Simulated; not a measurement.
A trial structure of CoBr4 was built thus: species swapped into a database cell of SnI4 (P-43m, No. 215), with Co on the Sn sites and Br on the I sites. Lengths were set from tabulated atomic sizes, so they are only a guess.

```
CELL_PARAMETERS angstrom
5.44250 0.00000 0.00000
0.00000 5.44250 0.00000
0.00000 0.00000 5.44250
ATOMIC_POSITIONS crystal
Co 0.00000 0.00000 0.00000
Br 0.25000 0.25000 0.25000
Br 0.75000 0.75000 0.25000
Br 0.25000 0.75000 0.75000
Br 0.75000 0.25000 0.75000
```

Method: DFT PBE, scalar-relativistic, plane waves, PAW. Cutoff 420 eV, Gaussian smearing, Γ-centred meshes. Cell and atoms relax first on a coarse mesh, the cell is then made exact in the group found at 0.06 to 0.08 Å, and last on a converged mesh; the steps can't lower the symmetry of their start. Collinear spin, starting moments Co 3.0 μB.

A guess keeps its type if space group and coordination stay and the shape of the cell changes little (axis ratios within about 15 %, angles within 6°); the volume may change.

Question: Will the relaxed cell still be of the starting type?

Answer: It keeps its type. The symmetry stays P-43m (No. 215). The volume per atom grows by 40.5 %, from 32.2 to 45.3 Å³. The shortest distance goes from 2.36 Å (Co–Br) to 2.28 Å (Co–Br). Counting neighbours within 15 % of an atom's shortest distance, the start has Br 1, Co 4 and the end Br 1, Co 4.

The last run used collinear spin, a 6×6×6 mesh for its 5-atom cell and Gaussian smearing of 0.01 eV. Weakly bound directions are ill-defined at this level, which has no dispersion term. No Hubbard U is applied to the 3d shell of Co. The magnetic state reached may not be the lowest. Symmetry constrained the relaxation, so the result can be a saddle point. Another cell of the same search, in Cmmm, lies 21 meV/atom lower, so this cell isn't the stable form at this level.

Run times: 4 of the runs behind this (PBE cell relaxation; inputs of 5 atoms) took 5.9 s to 9.2 min of wall time each, on one thread of Intel Xeon 6975P-C (Granite Rapids). Launch command: `dft run input.yaml --threads 1 --pin off --max-ram 2560MiB --backend cpu --events-out ev --progress --plain --runs-dir out`. The hosts were shared with other jobs. The program was a development build.
